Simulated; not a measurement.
Input

```yaml
crystal:
  lattice:
    - [2.5580412867, 0.0, 0.0]
    - [-1.2790206434, 2.2153287382, 0.0]
    - [0.0, 0.0, 8.7672397625]
  atoms:
    - { symbol: Fe, position: [0.0, 0.0, 0.0], spin: 2.653 }
    - { symbol: Fe, position: [1.0, 1.0, 0.5], spin: 2.653 }
    - { symbol: Fe, position: [0.3333333333, 0.6666666667, 0.25], spin: 2.659 }
    - { symbol: Fe, position: [0.6666666667, 0.3333333333, 0.75], spin: 2.659 }
hamiltonian:
  xc: rpbe
  pseudopotentials:
    kind: paw
    paw:
      Fe: "pseudopotentials/Fe.paw"
basis:
  ecutwfc: 420
  fft_grid_basis: typed
kpoints:
  mp_grid: { grid: [19, 19, 5], shift: [0, 0, 0] }
magnetization:
  spin_polarized: true
scf:
  occupations: { method: fermi_dirac, width: 0.05 }
output:
  write_density: true
  write_potential: true
  elf: true
  volumetric_format: npy
```

Terminal output

```
Engine: dft, x86_64-unknown-linux-gnu
Pseudopotentials: kind: paw
Pseudopotential: Fe, paw, valence charge 16, recommended cutoff 420 eV (normal) 
Functional definition: RPBE
  parameter kappa = 0.804
  parameter beta = 0.06672455060314922
  exchange = rpbe_x(kappa = kappa, mu = beta*pi^2/3)
  correlation = pbe_c(beta = beta)
Crystal: 4 atoms, lattice volume = 49.683 Å³
Basis set: ecut = 420 eV, 1007 PW (Γ)
Bands: 45, of which v1, the nominal top of the filled ones, is band 32 counted from 1 (31 counted from 0)
Symmetry: 24 space group operations
Space group: P63/mmc (ITA 194), of the structure as read, at distance tolerance 3.7e-5 Å
Magnetic group: BNS 194.263 (UNI 1493), of the structure as read, at distance tolerance 3.7e-5 Å
k-points: 120 of 1805
Non-local potential: Fe, projectors of the file, l = 0: 3, l = 1: 2, l = 2: 3, l = 3: 1
PAW form: soft (Blöchl's): semilocal exchange-correlation on the pseudo side does not see the compensation charge
PAW frozen core: Fe, regenerated for the run's functional, and the local potential with it (the file was generated under x = pbe(κ = 0.804, μ = 0.2195149727645171), c = pbe(β = 0.06672455060314922))
PAW one-centre angular grid: Fe, 590 points (default); XC on 64 Gauss nodes
Initial density: superposition of atomic densities (chi_scale 0.1, normalization cell)
Starting moments: Σ|m| = 10.624 μB on 4 of 4 sites
Initial wavefunctions: pseudopotential atomic-orbital guess
Functional: x = rpbe, c = pbe(β = 0.06672455060314922)
SCF iter   1: F=—  HF=-17939.806808 eV  |F-HF|=—  |Δ(HF+E_count)|=         —  Δρ=7.53e-2 (↑2.38e-2 ↓7.53e-2)  dr2=3.13e0  dr2_m=3.75e-1  M=10.206 μB ∫|m|=10.348 μB  β_m=0.30  ethr=3.10e-3  ⟨swp⟩=5.9  Hψ=35478  notcnv=0  defer=40
Mixer restart at iter 1: flushing history
spin=Collinear: Kerker preconditioning applied to the charge; magnetization (m = ρ↑ − ρ↓) channel mixes plain (no charge-response kernel on spin).
SCF iter   2: F=—  HF=-17938.957210 eV  |F-HF|=—  |Δ(HF+E_count)|=   8.50e-1  Δρ=5.30e-2 (↑2.73e-2 ↓5.30e-2)  dr2=3.26e-1  dr2_m=7.12e-1  M=10.746 μB ∫|m|=10.943 μB  β_m=0.45  ethr=3.10e-3  ⟨swp⟩=2.3  Hψ=16580  notcnv=0  defer=804
SCF iter   3: F=—  HF=-17939.704716 eV  |F-HF|=—  |Δ(HF+E_count)|=   7.48e-1  Δρ=2.61e-2 (↑2.61e-2 ↓2.33e-2)  dr2=2.24e-2  dr2_m=2.63e-1  M=10.756 μB ∫|m|=11.045 μB  β_m=0.73  ethr=5.09e-4  ⟨swp⟩=2.2  Hψ=15112  notcnv=0  defer=806
SCF iter   4: F=—  HF=-17940.349629 eV  |F-HF|=—  |Δ(HF+E_count)|=   6.45e-1  Δρ=2.15e-2 (↑2.15e-2 ↓7.17e-3)  dr2=8.21e-2  dr2_m=8.51e-2  M=10.651 μB ∫|m|=11.033 μB  β_m=0.86  ethr=3.51e-5  ⟨swp⟩=2.5  Hψ=19589  notcnv=0  defer=808
SCF iter   5: F=—  HF=-17940.503861 eV  |F-HF|=—  |Δ(HF+E_count)|=   1.54e-1  Δρ=9.48e-3 (↑9.48e-3 ↓4.34e-3)  dr2=2.57e-2  dr2_m=1.64e-2  M=10.522 μB ∫|m|=10.962 μB  β_m=0.69  ethr=3.51e-5  ⟨swp⟩=2.5  Hψ=21694  notcnv=0  defer=807
SCF iter   6: F=—  HF=-17940.508832 eV  |F-HF|=—  |Δ(HF+E_count)|=   4.97e-3  Δρ=3.48e-3 (↑3.48e-3 ↓2.89e-3)  dr2=9.17e-4  dr2_m=4.39e-3  M=10.479 μB ∫|m|=10.937 μB  β_m=0.85  ethr=3.51e-5  ⟨swp⟩=2.4  Hψ=19533  notcnv=0  defer=807
SCF iter   7: F=—  HF=-17940.508335 eV  |F-HF|=—  |Δ(HF+E_count)|=   4.97e-4  Δρ=4.72e-4 (↑1.21e-4 ↓4.72e-4)  dr2=1.01e-4  dr2_m=2.52e-5  M=10.480 μB ∫|m|=10.949 μB  β_m=0.78  ethr=1.43e-6  ⟨swp⟩=2.6  Hψ=18226  notcnv=0  defer=807
SCF iter   8: F=—  HF=-17940.508554 eV  |F-HF|=—  |Δ(HF+E_count)|=   2.19e-4  Δρ=1.16e-4 (↑9.90e-5 ↓1.16e-4)  dr2=1.12e-5  dr2_m=3.18e-7  M=10.482 μB ∫|m|=10.949 μB  β_m=0.89  ethr=1.57e-7  ⟨swp⟩=2.2  Hψ=16214  notcnv=0  defer=807
SCF iter   9: F=—  HF=-17940.508560 eV  |F-HF|=—  |Δ(HF+E_count)|=   6.31e-6  Δρ=6.76e-5 (↑6.76e-5 ↓4.94e-5)  dr2=2.51e-6  dr2_m=8.95e-7  M=10.483 μB ∫|m|=10.950 μB  β_m=0.94  ethr=1.75e-8  ⟨swp⟩=1.7  Hψ=14759  notcnv=0  defer=807
SCF iter  10: F=—  HF=-17940.508561 eV  |F-HF|=—  |Δ(HF+E_count)|=   6.40e-7  Δρ=2.06e-5 (↑2.06e-5 ↓1.02e-5)  dr2=4.57e-7  dr2_m=2.80e-8  M=10.483 μB ∫|m|=10.950 μB  β_m=0.95  ethr=3.92e-9  ⟨swp⟩=2.3  Hψ=14548  notcnv=0  defer=807
SCF iter  11: F=—  HF=-17940.508561 eV  |F-HF|=—  |Δ(HF+E_count)|=   6.85e-8  Δρ=1.62e-5 (↑4.55e-6 ↓1.62e-5)  dr2=2.03e-7  dr2_m=1.80e-8  M=10.483 μB ∫|m|=10.950 μB  β_m=0.98  ethr=7.14e-10  ⟨swp⟩=2.1  Hψ=14458  notcnv=0  defer=807
SCF iter  12: F=—  HF=-17940.508561 eV  |F-HF|=—  |Δ(HF+E_count)|=   2.65e-8  Δρ=9.89e-6 (↑2.73e-6 ↓9.89e-6)  dr2=9.21e-8  dr2_m=6.43e-9  M=10.483 μB ∫|m|=10.950 μB  β_m=0.99  ethr=3.17e-10  ⟨swp⟩=1.1  Hψ=10856  notcnv=0  defer=807
SCF iter  13: F=-17940.508561 eV  HF=-17940.508561 eV  |F-HF|=2.82e-9  |Δ(HF+E_count)|=   1.49e-9  Δρ=1.96e-6 (↑9.02e-7 ↓1.96e-6)  dr2=3.61e-9  dr2_m=1.77e-10  M=10.483 μB ∫|m|=10.950 μB  ethr=1.44e-10  ⟨swp⟩=6.0  Hψ=34762  notcnv=0
SCF 1 converged in 13 iterations: F = -17940.508561 eV  dr2 = 3.61e-9
SCF converged after 13 iterations
Magnetization: 10.4830 μB (37.2415 up, 26.7585 down)
Absolute magnetization: 10.9504 μB (∫|ρ↑−ρ↓|, with the PAW one-centre terms)
Spin contamination: 0.1939 ħ² per cell (⟨S²⟩ above its minimum at these occupations)
Per-site moments (μB) at R_I (Å): [(2.664412012155037, 1.0551920307609797), (2.6644120121550365, 1.0551920307609797), (2.668185863297668, 1.0551920307609797), (2.668185863297668, 1.0551920307609797)]
Free energy (F): -17940.508561 eV
Harris-Foulkes:  -17940.508561 eV  (|F-HF|=2.82e-9)
Internal energy: -17940.466790 eV  (E = F + TS)
E sigma→0 (E₀):  -17940.487676 eV
Entropy (-TS):   -0.041771 eV (-10.443 meV/atom)
Fermi energy:    17.024670 eV
--- Per-component energies (eV) ---
  E_band       = -949.355230
  E_kinetic    = 1390.889159
  E_local      = -8708.372165  (includes V_loc(G=0)·N_el)
  E_nonlocal   = 882.157934
  E_hartree    = 3645.340169
  E_xc         = -467.950835
  E_vxc        = -601.299408  (∫ρ·V_xc dr)
  E_paw        = -5490.713175  (= ΣΔE_a)
  E_vpaw       = -1203.409033  (= ΣTr[D̂ρ^β])
  E_aug_tail   = 0.003460  (compensation charges beyond the density's cutoff)
  E_ewald      = -9191.628862
  E_core_change = -0.192476  (= ΣΔE_core)
  E_smearing   = -0.041771  (= −TS)
  E_closure    = -0.000000  (closes the sum)
  Σ components = -17940.508561   (vs F -17940.508561, Δ=0.00e0)
--- Band table (eV; the first three rows and the last of 240) ---
  k-point 0 ↑: bands = ["-71.4721", "-71.4542", "-71.4501", "-71.4322", "-37.5436", "-37.4363", "-37.3910", "-37.2992", "-37.2992", "-37.2925", "-37.2925", "-37.2820", "-37.2626", "-37.2626", "-37.2559", "-37.2559", "8.6725", "10.5762", "10.6019", "12.1677", "14.1389", "14.1997", "14.3885", "14.4898", "14.4898", "14.5352", "14.5352", "14.7148", "14.7148", "14.7626", "14.7626", "15.3467", "15.3467", "15.6808", "15.6808", "15.8352", "15.8352", "16.1950", "16.1950", "16.2877", "22.0467", "29.3400", "29.3583", "37.4085", "37.5145"]
  k-point 1 ↑: bands = ["-71.4711", "-71.4586", "-71.4457", "-71.4332", "-37.5375", "-37.4594", "-37.3678", "-37.2986", "-37.2986", "-37.2932", "-37.2932", "-37.2883", "-37.2619", "-37.2619", "-37.2565", "-37.2565", "8.7582", "9.9623", "11.2149", "12.1341", "14.1696", "14.3064", "14.3685", "14.5017", "14.5017", "14.5441", "14.5441", "14.6993", "14.6993", "14.7448", "14.7448", "15.3751", "15.3751", "15.6254", "15.6254", "15.8988", "15.8988", "15.9699", "16.1709", "16.1709", "22.5479", "27.3293", "31.4530", "37.1480", "37.4574"]
  k-point 2 ↑: bands = ["-71.4683", "-71.4640", "-71.4403", "-71.4360", "-37.5197", "-37.4924", "-37.3344", "-37.3065", "-37.2971", "-37.2971", "-37.2951", "-37.2951", "-37.2600", "-37.2600", "-37.2580", "-37.2580", "9.0118", "9.4213", "11.7138", "12.0065", "14.2388", "14.3136", "14.5313", "14.5313", "14.5534", "14.5534", "14.6716", "14.6810", "14.6810", "14.7049", "14.7049", "15.2952", "15.4460", "15.4460", "15.5350", "15.5350", "16.0053", "16.0053", "16.1032", "16.1032", "23.7973", "25.4502", "33.5846", "35.6275", "37.5950"]
  k-point 119 ↓: bands = ["-68.2896", "-68.2895", "-68.2826", "-68.2825", "-34.4615", "-34.4597", "-34.4400", "-34.4286", "-34.4172", "-34.4158", "-34.3860", "-34.3833", "-34.2807", "-34.2766", "-34.2664", "-34.2585", "15.0598", "15.1051", "15.1873", "15.2060", "15.3055", "15.3087", "15.4355", "15.4371", "16.2574", "16.3263", "16.3504", "16.5282", "17.7122", "17.7586", "18.2985", "18.3444", "18.8654", "18.9768", "19.1260", "19.1364", "22.6253", "22.7984", "23.7999", "23.8180", "24.2311", "24.5265", "26.2025", "26.4126", "27.8468"]
```

Command:

```sh
dft run input.yaml --threads 2 --pin off --max-ram 5120MiB --backend cpu --events-out ev --progress --plain --runs-dir out
```

On 2 threads of Intel(R) Xeon(R) Platinum 8559C (Emerald Rapids) (shared host) this took about 14 s of wall time and 26 s of CPU time.
